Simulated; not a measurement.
# HgO (rock salt type): equation of state with several potentials

Aim: volume at rest and bulk modulus of HgO (rock salt type) from energies at scaled volumes, with 2 set-ups, to see how far code and potentials matter. Set-ups: unnamed code, hard PAW, 700 eV, 12×12×12 mesh; all-electron LAPW, Dirac semicore, 12×12×12 mesh.

Level of theory: r2SCAN, no spin polarisation. Program: an electronic-structure code (development builds). All values are calculated. Only the values read from the outputs survive; the inputs and commands shown are rebuilt from the list of runs.

**1. The structure**

The conventional cell has a = 4.838 Å, b = 4.838 Å, c = 4.838 Å, α = 90.00°, β = 90.00°, γ = 90.00°. Around Hg (atom 1) lie 6 O at 2.42 Å. O (atom 2) is surrounded by 6 Hg at 2.42 Å.

```cif
data_structure
_symmetry_space_group_name_H-M 'P 1'
_symmetry_Int_Tables_number 1
_cell_length_a 3.4212
_cell_length_b 3.4212
_cell_length_c 3.4212
_cell_angle_alpha 60.000
_cell_angle_beta 60.000
_cell_angle_gamma 60.000
_cell_volume 28.31
loop_
_atom_site_label
_atom_site_type_symbol
_atom_site_fract_x
_atom_site_fract_y
_atom_site_fract_z
_atom_site_occupancy
Hg1 Hg 0.00000 0.00000 0.00000 1
O1 O 0.50000 0.50000 0.50000 1
```

**2. Hard PAW, 700 eV, 12×12×12 mesh**

The input at 14.157 Å³/atom; the other volumes, 13.71, 14.60, 15.05, 15.50 Å³/atom, scale the cell vectors.

input.yaml

```yaml
crystal:
  lattice:
    - [0.0, 2.419124800556, 2.419124800556]
    - [2.419124800556, 0.0, 2.419124800556]
    - [2.419124800556, 2.419124800556, 0.0]
  atoms:
    - { symbol: Hg, position: [0, 0, 0] }
    - { symbol: O, position: [0.5, 0.5, 0.5] }
kpoints:
  mp_grid: { grid: [12, 12, 12] }
hamiltonian:
  xc: r2scan
  pseudopotentials:
    kind: paw
    paw:
      Hg: "pseudopotentials/pbe/paw/dft_paw_generated_hard_1/Hg.paw"
      O: "pseudopotentials/pbe/paw/dft_paw_generated_hard_1/O.paw"
scf:
  occupations: { method: fermi_dirac, width: 0.1 }
  convergence: { dr2_threshold: "1e-9 eV" }
  max_iter: 300
output:
  forces: true
  stress: true
basis:
  xc_grid: 2
```

The library behind this input held hard PAW files, and the run resolved its cutoff to 700 eV.

Command:

```
$ dft run input.yaml --threads 1
```

Values read from the outputs:

```csv
volume (Å³/atom),free energy (eV/cell),from the lowest (meV/atom),pressure (GPa),SCF cycles
13.710,-26277.5707,11.17,6.55,9
14.157,-26277.5930,0.00,1.60,9
14.604,-26277.5901,1.42,-2.50,9
15.051,-26277.5664,13.28,-5.89,9
15.498,-26277.5254,33.77,-8.70,9
```

volume (Å³/atom), energy (meV/atom) and a bar:
```
    13.71       11.2 ##########
    14.16        0.0 
    14.60        1.4 #
    15.05       13.3 ############
    15.50       33.8 ##############################
```

Fit (Birch–Murnaghan, third order): V₀ 14.322 Å³/atom, B₀ 134.5 GPa, B₀′ 5.04.

**3. All-electron LAPW, Dirac semicore, 12×12×12 mesh**

The input at 14.157 Å³/atom; the other volumes, 13.71, 14.60, 15.05, 15.50 Å³/atom, scale the cell vectors.

Edit input.yaml of step 2 so:

```diff
@@ -13,6 +13,7 @@
   pseudopotentials:
-    kind: paw
-    paw:
-      Hg: "pseudopotentials/pbe/paw/dft_paw_generated_hard_1/Hg.paw"
-      O: "pseudopotentials/pbe/paw/dft_paw_generated_hard_1/O.paw"
+    kind: all_electron
+    nuclear_model: point
+    lapw: { basis_error: "0.25 meV" }
+    relativity: scalar
+    dirac_shells: { Hg: ["4p", "4d"] }
 scf:
@@ -24,3 +25 @@
   stress: true
-basis:
-  xc_grid: 2
```

Command:

```
$ dft run input.yaml --threads 2
```

What the runs gave:

```csv
volume (Å³/atom),free energy (eV/cell),from the lowest (meV/atom),pressure (GPa),SCF cycles
13.710,-537093.3962,11.34,6.62,10
14.157,-537093.4189,0.00,1.66,10
14.604,-537093.4163,1.27,-2.45,12
15.051,-537093.3929,12.99,-5.85,12
15.498,-537093.3522,33.36,-8.66,12
```

volume (Å³/atom), energy (meV/atom) and a bar:
```
    13.71       11.3 ##########
    14.16        0.0 
    14.60        1.3 #
    15.05       13.0 ############
    15.50       33.4 ##############################
```

A third-order Birch–Murnaghan fit gives V₀ = 14.328 Å³/atom, B₀ = 134.4 GPa, B₀′ = 5.04.

**4. Results**

```
                                                  set-up  V₀ (Å³/atom)  B₀ (GPa)   B₀′  V₀ from the reference (%)
                unnamed, hard PAW, 700 eV, 12×12×12 mesh        14.322     134.5  5.04                      -0.04
All-electron LAPW, Dirac semicore, 12×12×12 mesh        14.328     134.4  5.04                  reference
```

What this shows: Against the reference, hard PAW, 700 eV, 12×12×12 mesh is off by -0.04 % in volume. The bulk moduli lie within 0.1 % of it. The functional is one and the same, so what differs is numerical: datasets, cores, basis and, where the labels differ, the mesh. The free energies tabled above have each set-up's own zero; only the curves compare.
